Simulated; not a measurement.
## What a trial cell of ZrP2 relaxes into

Method: DFT PBE, scalar-relativistic, plane waves, PAW. Cutoff 420 eV, Γ-centred k mesh, Gaussian smearing, no spin polarisation in the final step.

ZrP2 was placed on the fluorite structure type (Fm-3m, No. 225), with Zr in place of Ca, P in place of F, at a guessed volume.

```
Zr P
1.0
     0.00000    2.91628    2.91628
     2.91628    0.00000    2.91628
     2.91628    2.91628    0.00000
Zr P
1 2
Direct
  0.00000 0.00000 0.00000
  0.25000 0.25000 0.25000
  0.75000 0.75000 0.75000
```

Steps on the 6×6×6 mesh (3 atoms). 5 of 5 steps are shown, and the free energy counts from the last. Trial steps that were taken back and renewals of the plane-wave basis can be among the rows.

| step | ΔF (meV/atom) | V (Å³/atom) | P (GPa) |
| --- | --- | --- | --- |
| 1 | 291.0 | 16.53 | 28.78 |
| 2 | 26.7 | 19.07 | 6.80 |
| 3 | 3.2 | 20.02 | 1.35 |
| 4 | 2.1 | 20.31 | -0.08 |
| 5 | 0.0 | 20.31 | 0.08 |

A final relaxation ran on a 14×14×14 mesh. The relaxed crystal, Fm-3m (No. 225):

```
Zr P
1.0
     0.00000    3.12492    3.12492
     3.12492    0.00000    3.12492
     3.12492    3.12492    0.00000
Zr P
1 2
Direct
  0.00000 0.00000 0.00000
  0.25000 0.25000 0.25000
  0.75000 0.75000 0.75000
```

```json
{
  "Volume per atom": "20.34 Å³",
  "Density": "4.17 g/cm³",
  "Energy over the elements": "-0.36 eV/atom",
  "Gap on the 14×14×14 mesh": "0 eV (a metal)"
}
```

Formation energies are uncorrected and refer to the elements' standard structures at the same level.

The final run used a 14×14×14 mesh on its 3-atom cell and 0.10 eV smearing. For metals, differences of a few meV/atom aren't resolved.

A structure relaxed within its symmetry needn't be a true minimum.

Cost: 3 runs of about 0.64 core-minutes in all, on Intel Xeon Platinum 8259CL (Skylake/Cascade Lake) (shared hosts).